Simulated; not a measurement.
Put B5C2 in C2/m (No. 12): B on 8j, 8j and 4i; C on 4i and 4i. The guess for B5C2 was proposed by analogy with related compounds.

Theory: DFT PBE, scalar-relativistic, plane waves, PAW. Cutoff 420 eV, Γ-centred mesh, Gaussian smearing, no spin polarisation.

Energies over the elements count from the elements' standard structures at the same level, with no fitted energy shifts.

Question: Which cell and coordinates does it relax to?

Answer:

Space group C2/m (No. 12). a = 8.275 Å, b = 5.514 Å, c = 4.985 Å, α = 90.00°, β = 119.35°, γ = 90.00°
```
atom  site  symmetry       x       y       z
   B    8j         1  0.0599  0.2628  0.2093
   B    8j         1  0.3324  0.6629  0.0040
   B    4i         m  0.4966  0.5000  0.3314
   C    4i         m  0.1050  0.5000  0.4161
   C    4i         m  0.3000  0.5000  0.6939
```

B on a site of symmetry 1 has 1 C at 1.59 Å, 4 B at 1.73–1.82 Å and 1 C at 1.77 Å; around B on a second site of symmetry 1 lie 5 B at 1.65–1.80 Å and 1 C at 1.69 Å; B on a site of symmetry m has 5 B at 1.65–1.77 Å and 1 C at 1.75 Å; C on its first site is surrounded by 1 C at 1.53 Å and 2 B at 1.59 Å; 1 more site not described. Another local minimum with the same sites may exist.

Question: Where does its energy lie, and is it a metal?

Answer: The formation energy is +0.052 eV/atom and the gap on the 6×6×6 mesh of the 14-atom cell is 0.95 eV. It can't be a ground state, since the elements alone are lower.

The last run used Gaussian smearing of 0.02 eV. Kohn–Sham gaps at this level usually fall short of measured ones. The reference form of C is held partly by dispersion forces, which this level lacks. A later test with randomly moved atoms came back to the same energy, though modes that don't fit the test's cell weren't probed. Another cell of the same search, in C2/m, lies 21 meV/atom lower, so this cell isn't the stable form at this level.

Timing: 3 of the runs behind this (PBE cell relaxation; inputs of 14 atoms) took 26 to 31 s of wall time each, on one thread of Intel Xeon 6975P-C (Granite Rapids). Launch command: `dft run input.yaml --threads 1 --pin off --max-ram 2560MiB --backend cpu --events-out ev --progress --plain --runs-dir out`. The hosts were shared with other jobs. The program was a development build.
